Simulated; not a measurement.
# WSeS: balancing the decomposition

Computed with DFT PBE, scalar-relativistic, plane waves, PAW. All cells share a 420 eV cutoff and Γ-centred k meshes spaced at most about 0.3 Å⁻¹ (about 0.25 or finer for metals, 2π included). No spin polarisation.

Formation energies are uncorrected and refer to the elements' standard structures at the same level.

All energies are static (0 K, no zero-point motion). Weakly bound directions are ill-defined at this level, which has no dispersion term (WSeS R3m, WS2 P6_3/mmc, WSe2 P6_3/mmc). Spin–orbit coupling, which can matter for W, is left out. The reference forms of S and Se are held partly by dispersion forces, which this level lacks.

A trial structure of WSeS (reached from: random cell; relaxed: space group R3m (No. 160), a = 3.245 Å, c = 22.685 Å) has a formation energy of -0.418 eV/atom. At its composition the lowest mixture among the elements and 8 reference phases computed alike (others may be missing) consists of these:

| phase | source | ΔE_f (eV/atom) |
| --- | --- | --- |
| WS2 (P6_3/mmc) | Materials Project | -0.833 |
| WSe2 (P6_3/mmc) | COD | -0.561 |

Question: Write the balanced decomposition and find its energy per atom, per formula unit and per mole of formula units.

Answer: Balancing W, Se and S gives 2 WSeS → WS2 + WSe2. The left side holds 6 atoms, and the products take 3/6 (WS2) and 3/6 (WSe2) of them. The mixture therefore lies at 3/6 × (-0.833) + 3/6 × (-0.561) = -0.697 eV/atom. The reaction energy is -0.697 − (-0.418) = -0.279 eV/atom. Times 3 atoms that is -0.837 eV per WSeS, and times 96.485 it is -81 kJ per mole of WSeS. Decomposition is downhill, so the trial structure is unstable against this mixture.
